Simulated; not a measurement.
Input

```yaml
crystal:
  lattice:
    - [0.0, 3.2840539893, 3.2840539893]
    - [3.2840539893, 0.0, 3.2840539893]
    - [3.2840539893, 3.2840539893, 0.0]
  atoms:
    - { symbol: Sn, position: [0.5, 0.5, 0.5] }
    - { symbol: Sn, position: [0.75, 0.75, 0.75] }
hamiltonian:
  xc: r2scan
  pseudopotentials:
    kind: paw
    paw:
      Sn: "pseudopotentials/Sn.paw"
basis:
  ecutwfc: 500
  fft_grid_basis: typed
kpoints:
  mp_grid: { grid: [8, 8, 8], shift: [0, 0, 0] }
magnetization:
  spin_polarized: false
scf:
  occupations: { method: fermi_dirac, width: 0.2 }
  lower_state_search: "off"
output:
  stress: true
```

Output

```
band count auto-derived: 19 (N_el = 28.0; filled up to band 14; 18 by the electrons, moments and atoms)
Engine: dft, aarch64-unknown-linux-gnu
Pseudopotentials: kind: paw
Pseudopotential: Sn, paw, valence charge 14, recommended cutoff 500 eV (meta_gga) 
Functional definition: r2SCAN
  parameter k0 = 0.174
  parameter k1 = 0.065
  parameter a1 = 4.9479
  exchange = r2scan_x(k0 = k0, k1 = k1, a1 = a1)
  correlation = r2scan_c
Crystal: 2 atoms, lattice volume = 70.837 Å³
Basis set: ecut = 500 eV, 1807 PW (Γ), exchange–correlation on 144×144×144 points (64 copies of the dense FFT grid, shifted against one another)
Bands: 19, of which v1, the nominal top of the filled ones, is band 14 counted from 1 (13 counted from 0)
Symmetry: 48 space group operations
Space group: Fd-3m (ITA 227), of the structure as read, at distance tolerance 4.1e-5 Å
k-points: 29 of 512
Non-local potential: Sn, projectors of the file, l = 0: 2, l = 1: 2, l = 2: 2, l = 3: 2
PAW form: soft (Blöchl's): semilocal exchange-correlation on the pseudo side does not see the compensation charge
PAW frozen core: Sn, regenerated for the run's functional (the file was generated under x = pbe(κ = 0.804, μ = 0.2195149727645171), c = pbe(β = 0.06672455060314922))
PAW one-centre angular grid: Sn, 590 points (default); XC on 249 of its mesh's 2787 points in the sphere
Initial density: superposition of atomic densities (neutral atoms: chi_scale 0, normalization atom), corrected by the library's trained network
Initial wavefunctions: pseudopotential atomic-orbital guess
Functional: x = r2scan, c = r2scan; τ floored in thin density (d = 2e-4 eV/Å³)
SCF iter   1: F=-12077.285368 eV  HF=-12077.278240 eV  |F-HF|=7.13e-3  |Δ(HF+E_count)|=         —  Δρ=4.75e-3  dr2=7.03e-3  dr2_τ=4.38e-3  ethr=1.77e-3  ⟨swp⟩=5.6  Hψ=2885  notcnv=0
SCF iter   2: F=-12077.285351 eV  HF=-12077.285472 eV  |F-HF|=1.21e-4  |Δ(HF+E_count)|=   7.23e-3  Δρ=2.24e-3  dr2=1.89e-3  dr2_τ=2.81e-5  ethr=2.51e-5  ⟨swp⟩=2.2  Hψ=1321  notcnv=0
SCF iter   3: F=-12077.285405 eV  HF=-12077.285448 eV  |F-HF|=4.24e-5  |Δ(HF+E_count)|=   2.44e-5  Δρ=7.33e-4  dr2=3.04e-4  dr2_τ=5.58e-6  ethr=6.76e-6  ⟨swp⟩=1.0  Hψ=667  notcnv=0
SCF iter   4: F=-12077.285421 eV  HF=-12077.285424 eV  |F-HF|=3.66e-6  |Δ(HF+E_count)|=   2.33e-5  Δρ=1.76e-4  dr2=6.02e-5  dr2_τ=2.29e-7  ethr=1.09e-6  ⟨swp⟩=2.0  Hψ=1069  notcnv=0
SCF iter   5: F=-12077.285424 eV  HF=-12077.285426 eV  |F-HF|=2.18e-6  |Δ(HF+E_count)|=   1.76e-6  Δρ=8.86e-5  dr2=5.87e-6  dr2_τ=7.99e-8  ethr=2.15e-7  ⟨swp⟩=2.0  Hψ=670  notcnv=0
SCF iter   6: F=-12077.285426 eV  HF=-12077.285426 eV  |F-HF|=3.78e-8  |Δ(HF+E_count)|=   1.43e-7  Δρ=1.41e-5  dr2=1.26e-7  dr2_τ=2.89e-9  ethr=2.10e-8  ⟨swp⟩=2.0  Hψ=960  notcnv=0
SCF iter   7: F=-12077.285426 eV  HF=-12077.285426 eV  |F-HF|=5.56e-9  |Δ(HF+E_count)|=   7.95e-8  Δρ=3.33e-6  dr2=8.50e-9  dr2_τ=8.56e-11  ethr=3.57e-10  ⟨swp⟩=4.9  Hψ=1669  notcnv=0
SCF 1 converged in 7 iterations: F = -12077.285426 eV  dr2 = 8.50e-9
SCF converged after 7 iterations
Free energy (F): -12077.285426 eV
Harris-Foulkes:  -12077.285426 eV  (|F-HF|=5.56e-9)
Internal energy: -12077.254316 eV  (E = F + TS)
E sigma→0 (E₀):  -12077.269871 eV
Entropy (-TS):   -0.031110 eV (-15.555 meV/atom)
Fermi energy:    7.323816 eV
--- Per-component energies (eV) ---
  E_band       = -278.049065
  E_kinetic    = 373.239871
  E_local      = -2346.028310  (includes V_loc(G=0)·N_el)
  E_nonlocal   = -64.935318
  E_hartree    = 1343.504497
  E_xc         = -747.820281
  E_vxc        = -207.278322  (∫ρ·V_xc dr)
  E_paw        = -8321.966390  (= ΣΔE_a)
  E_vpaw       = -733.350285  (= ΣTr[D̂ρ^β])
  E_aug_tail   = -0.000001  (compensation charges beyond the density's cutoff)
  E_vtau       = 13.298282  (kinetic-family band-sum trace: ∫τ·v_τ [+ j·A + Jᵃ·Aᵃ] dr)
  E_ewald      = -2314.719024
  E_core_change = 1.470640  (= ΣΔE_core)
  E_smearing   = -0.031110  (= −TS)
  E_closure    = -0.000000  (closes the sum)
  Σ components = -12077.285426   (vs F -12077.285426, Δ=0.00e0)
--- Stress (GPa, compression-positive) ---
        0.108304       0.000000      -0.000000
       -0.000000       0.108304      -0.000000
        0.000000      -0.000000       0.108304
  P = ⅓ Tr σ = 0.1083 GPa (1.083 kbar)
```

Command:

```sh
dft run input.yaml --threads 2 --pin off --max-ram 5120MiB --backend cpu --events-out ev --progress --plain --runs-dir out
```

On 2 threads of Arm Neoverse V1 (shared host) this took about 3.5 s of wall time and 6.7 s of CPU time, with 0.54 GiB at the peak.
